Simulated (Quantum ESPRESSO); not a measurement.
# FeO (Pm-3m) in Quantum ESPRESSO: single point with WC

Aim: the single point of FeO with WC.

Everything below comes from runs of Quantum ESPRESSO 7.5. Logs are shortened: lines on timing, memory, paths and dates and some standing lists are left out, and cuts for length are marked.

**1. The undisturbed crystal**

The structure is cubic, space group Pm-3m (No. 221). The conventional cell has a = 2.612 Å, b = 2.612 Å, c = 2.612 Å, α = 90.00°, β = 90.00°, γ = 90.00°. Fe (site symmetry m-3m) is surrounded by 8 O at 2.26 Å. O (site symmetry m-3m) is surrounded by 8 Fe at 2.26 Å.

The cell comes from a database or a generator and needn't be the stable form of this composition.

**2. Single point, WC (atoms moved at random, drawn with an rms of 0.1 Å)**

The input, pw.in:

```
&CONTROL
  calculation = 'scf'
  prefix = 'pwscf'
  outdir = './tmp'
  pseudo_dir = './pseudo'
  tprnfor = .true.
  tstress = .true.
  disk_io = 'low'
/
&SYSTEM
  ibrav = 0
  celldm(1) = 8
  nat = 2
  ntyp = 2
  ecutwfc = 91
  nbnd = 18
  input_dft = 'wc'
  occupations = 'smearing'
  smearing = 'fd'
  degauss = 0.00367493
/
&ELECTRONS
  conv_thr = 4d-10
  electron_maxstep = 120
  mixing_beta = 0.5
/
ATOMIC_SPECIES
Fe    55.8450 Fe.upf
O     15.9990 O.upf
CELL_PARAMETERS alat
  0.6171065137003   0.0000000000000   0.0000000000000
  0.0000000000000   0.6171065137003   0.0000000000000
  0.0000000000000   0.0000000000000   0.6171065137003
ATOMIC_POSITIONS crystal
Fe     0.0084650000   -0.0078320000   -0.0018410000
O      0.5131310000    0.4940090000    0.4996010000
K_POINTS automatic
7 7 7 0 0 0
```

The input, scf2.in:

```
&CONTROL
  calculation = 'scf'
  prefix = 'pwscf'
  outdir = './tmp'
  pseudo_dir = './pseudo'
  tprnfor = .true.
  tstress = .true.
  disk_io = 'low'
/
&SYSTEM
  ibrav = 0
  celldm(1) = 8
  nat = 2
  ntyp = 2
  ecutwfc = 91
  nbnd = 18
  input_dft = 'wc'
  occupations = 'smearing'
  smearing = 'fd'
  degauss = 0.00367493
/
&ELECTRONS
  conv_thr = 1d-11
  electron_maxstep = 120
  mixing_beta = 0.5
  startingpot = 'file'
  startingwfc = 'file'
/
ATOMIC_SPECIES
Fe    55.8450 Fe.upf
O     15.9990 O.upf
CELL_PARAMETERS alat
  0.6171065137003   0.0000000000000   0.0000000000000
  0.0000000000000   0.6171065137003   0.0000000000000
  0.0000000000000   0.0000000000000   0.6171065137003
ATOMIC_POSITIONS crystal
Fe     0.0084650000   -0.0078320000   -0.0018410000
O      0.5131310000    0.4940090000    0.4996010000
K_POINTS automatic
7 7 7 0 0 0
```

Potentials or basis: unnamed-code NC SR PBE.

On the command line:

```
$ OMP_NUM_THREADS=1 pw.x -in pw.in > pw.out
$ OMP_NUM_THREADS=1 pw.x -in scf2.in > scf2.out
```

pw.out:

```text
[... set-up lines left out ...]
     Self-consistent Calculation

     iteration #  1     ecut=    91.00 Ry     beta= 0.50
     Davidson diagonalization with overlap
     ethr =  1.00E-02,  avg # of iterations =  3.3

     Threshold (ethr) on eigenvalues was too large:
     Diagonalizing with lowered threshold

     Davidson diagonalization with overlap
     ethr =  2.87E-04,  avg # of iterations =  1.3

     total energy              =    -293.76403944 Ry
     estimated scf accuracy    <       0.06351087 Ry

     iteration #  2     ecut=    91.00 Ry     beta= 0.50
     Davidson diagonalization with overlap
     ethr =  2.89E-04,  avg # of iterations =  2.0

     total energy              =    -293.74752671 Ry
     estimated scf accuracy    <       0.34369072 Ry

     iteration #  3     ecut=    91.00 Ry     beta= 0.50
     Davidson diagonalization with overlap
     ethr =  2.89E-04,  avg # of iterations =  2.0

     total energy              =    -293.79330748 Ry
     estimated scf accuracy    <       0.00375248 Ry

     iteration #  4     ecut=    91.00 Ry     beta= 0.50
     Davidson diagonalization with overlap
     ethr =  1.71E-05,  avg # of iterations =  1.1

     total energy              =    -293.79363232 Ry
     estimated scf accuracy    <       0.00027041 Ry

     iteration #  5     ecut=    91.00 Ry     beta= 0.50
     Davidson diagonalization with overlap
     ethr =  1.23E-06,  avg # of iterations =  1.8

     total energy              =    -293.79365679 Ry
     estimated scf accuracy    <       0.00005531 Ry

     iteration #  6     ecut=    91.00 Ry     beta= 0.50
     Davidson diagonalization with overlap
     ethr =  2.51E-07,  avg # of iterations =  1.3

     total energy              =    -293.79366353 Ry
     estimated scf accuracy    <       0.00000040 Ry

     iteration #  7     ecut=    91.00 Ry     beta= 0.50
     Davidson diagonalization with overlap
     ethr =  1.84E-09,  avg # of iterations =  2.7

     total energy              =    -293.79366371 Ry
     estimated scf accuracy    <       0.00000021 Ry

     iteration #  8     ecut=    91.00 Ry     beta= 0.50
     Davidson diagonalization with overlap
     ethr =  9.38E-10,  avg # of iterations =  1.0

     total energy              =    -293.79366372 Ry
     estimated scf accuracy    <       0.00000003 Ry

     iteration #  9     ecut=    91.00 Ry     beta= 0.50
     Davidson diagonalization with overlap
     ethr =  1.38E-10,  avg # of iterations =  2.0

     total energy              =    -293.79366373 Ry
     estimated scf accuracy    <          1.7E-09 Ry

     iteration # 10     ecut=    91.00 Ry     beta= 0.50
     Davidson diagonalization with overlap
     ethr =  7.59E-12,  avg # of iterations =  1.5

     End of self-consistent calculation

     Number of k-points >= 100: set verbosity='high' to print the bands.

     the Fermi energy is    15.7997 ev

!    total energy              =    -293.79366373 Ry
     estimated scf accuracy    <          2.4E-10 Ry
     smearing contrib. (-TS)   =      -0.00275341 Ry
     internal energy E=F+TS    =    -293.79091032 Ry

     The total energy is F=E-TS. E is the sum of the following terms:
     one-electron contribution =    -108.33392602 Ry
     hartree contribution      =      69.26348943 Ry
     xc contribution           =     -55.71681823 Ry
     ewald contribution        =    -199.00365550 Ry

     convergence has been achieved in  10 iterations

     Forces acting on atoms (cartesian axes, Ry/au):

     atom    1 type  1   force =    -0.00243127   -0.00096307   -0.00075133
     atom    2 type  2   force =     0.00243127    0.00096307    0.00075133

     Total force =     0.003848     Total SCF correction =     0.000003

     Computing stress (Cartesian axis) and pressure

          total   stress  (Ry/bohr**3)                   (kbar)     P=     -269.66
  -0.00183304   0.00000026   0.00000021         -269.65        0.04        0.03
   0.00000026  -0.00183318   0.00000008            0.04     -269.67        0.01
   0.00000021   0.00000008  -0.00183319            0.03        0.01     -269.67

=------------------------------------------------------------------------------=
   JOB DONE.
=------------------------------------------------------------------------------=
```

It took 79 s on 1 thread of Arm Neoverse V2, shared host; peak memory 0.12 GiB.

What came out:

| Item | Value |
| --- | --- |
| Free energy | -3997.2664 eV |
| Pressure | -27.0 GPa |
| Largest force | 0.070 eV/Å |
| Band gap on the k mesh | none (metal or under the smearing width) |

Forces in eV/Å, atoms in the order of the input:
```
Fe  -0.063 -0.025 -0.019
O    0.063  0.025  0.019
```

Caveat: the k mesh is coarse; the potentials were made for another functional, which shifts forces and pressure; the run has no spin polarisation; semilocal functionals often make such compounds metallic where correlation or magnetic order opens a gap, which also shifts bond lengths. Spin polarisation is off, so any magnetic state and its effect on volume and gap are missing.
